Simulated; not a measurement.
Level of theory: DFT PBE, scalar-relativistic, plane waves, PAW. Settings: cutoff 420 eV, Γ-centred meshes spaced at most about 0.3 Å⁻¹, and about 0.25 Å⁻¹ or finer for metals (2π included), Gaussian smearing. No spin polarisation.

Temperature and zero-point effects are left out.

Compare these two cells of AlMoW₃, each relaxed at this level.

A.

```
CELL_PARAMETERS angstrom
2.24057 1.29359 4.54535
-2.24057 1.29359 4.54535
0.00000 -2.58719 4.54535
ATOMIC_POSITIONS crystal
Al 0.00063 0.00063 0.00063
Mo 0.40229 0.40229 0.40229
W 0.20744 0.20744 0.20744
W 0.59668 0.59668 0.59668
W 0.79295 0.79295 0.79295
```

B.

```
CELL_PARAMETERS angstrom
-1.61094 1.61094 7.63181
1.61094 -1.61094 7.63181
1.61094 1.61094 -7.63181
ATOMIC_POSITIONS crystal
Al 0.00064 0.00064 0.00000
Mo 0.60184 0.60184 0.00000
W 0.19530 0.19530 0.00000
W 0.39813 0.39813 0.00000
W 0.80410 0.80410 0.00000
```

Question: Which is lower in energy, and by how much?

Answer: A is lower, by 57 meV/atom. A has space group R3m (No. 160), 15.8 Å³/atom and no gap on its mesh; B has space group I4mm (No. 107), 15.8 Å³/atom and no gap. In A, Al has 3 Mo at 2.75 Å, 5 W at 2.76–2.83 Å and 6 W at 3.10–3.11 Å; around Mo lie 5 W at 2.65–2.70 Å, 3 Al at 2.75 Å and 6 W at 3.20–3.21 Å; around W on its first site lie 1 Mo at 2.66 Å, 6 W at 2.70–2.81 Å, 1 Al at 2.82 Å, 3 Al at 3.11 Å and 3 Mo at 3.20 Å; 2 more sites not described. In B, Al has 4 Mo at 2.75 Å, 4 W at 2.76 Å, 2 W at 2.97–3.00 Å and 4 Al at 3.22 Å; around Mo lie 4 W at 2.69 Å, 4 Al at 2.75 Å, 2 W at 3.09–3.11 Å and 4 Mo at 3.22 Å; W on its first site has 4 Mo at 2.69 Å, 4 W at 2.82 Å, 1 Al at 2.97 Å and 5 W at 3.10–3.22 Å; 2 more sites not described. Both come from invented guesses.

Spin–orbit coupling, which can matter for W, is left out. Cells relaxed within their symmetry can be saddle points.
